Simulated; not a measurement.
## Relaxing Ga3Cl

Method: DFT PBE, scalar-relativistic, plane waves, PAW. Cutoff 420 eV, Γ-centred k mesh, Gaussian smearing, no spin polarisation in the final step.

The start puts Ga3Cl on the anti-BiF3 (D0_3) structure type (Fm-3m, No. 225), with Cl in place of Bi, Ga in place of F, at a guessed volume.

```
Ga Cl
1.0
     0.00000    3.55451    3.55451
     3.55451    0.00000    3.55451
     3.55451    3.55451    0.00000
Ga Cl
3 1
Direct
  0.50000 0.50000 0.50000
  0.25000 0.25000 0.25000
  0.75000 0.75000 0.75000
  0.00000 0.00000 0.00000
```

Cell and atoms relax at zero pressure; the relaxation can't lower the symmetry of the start.

The zero of energy is the elements' standard structures at the same level (Cl₂ as a molecule); no fitted shifts are applied.

**Question.** Which crystal results?

**Answer.** It keeps Fm-3m (No. 225). The result has the BiF3 (D0_3) structure. Conventional cell: a = 6.990 Å. Around Ga on Wyckoff site b (1 atom of the primitive cell) lie 8 Ga at 3.03 Å and 6 Cl at 3.49 Å; around Ga on Wyckoff site c (2 atoms of the primitive cell) lie 4 Cl at 3.03 Å, 4 Ga at 3.03 Å and 6 Ga at 3.49 Å; Cl is coordinated by 8 Ga at 3.03 Å and 6 Ga at 3.49 Å.

```
Ga Cl
1.0
     0.00000    3.49478    3.49478
     3.49478    0.00000    3.49478
     3.49478    3.49478    0.00000
Ga Cl
3 1
Direct
  0.50000 0.50000 0.50000
  0.25000 0.25000 0.25000
  0.75000 0.75000 0.75000
  0.00000 0.00000 0.00000
```

**Question.** What are its volume, energy, density and gap?

**Answer.** The volume per atom is 21.34 Å³, the density is 4.76 g/cm³ and the energy over the elements is -0.02 eV/atom. The gap on the 12×12×12 mesh is 0 eV (a metal).

The final run used a 12×12×12 mesh on its 4-atom cell and 0.10 eV smearing. The k mesh leaves about 4 meV/atom of noise in metals. A structure relaxed within its symmetry needn't be a true minimum.

Cost: 2 runs of about 1.6 core-minutes in all, on Arm Neoverse N1 (shared hosts).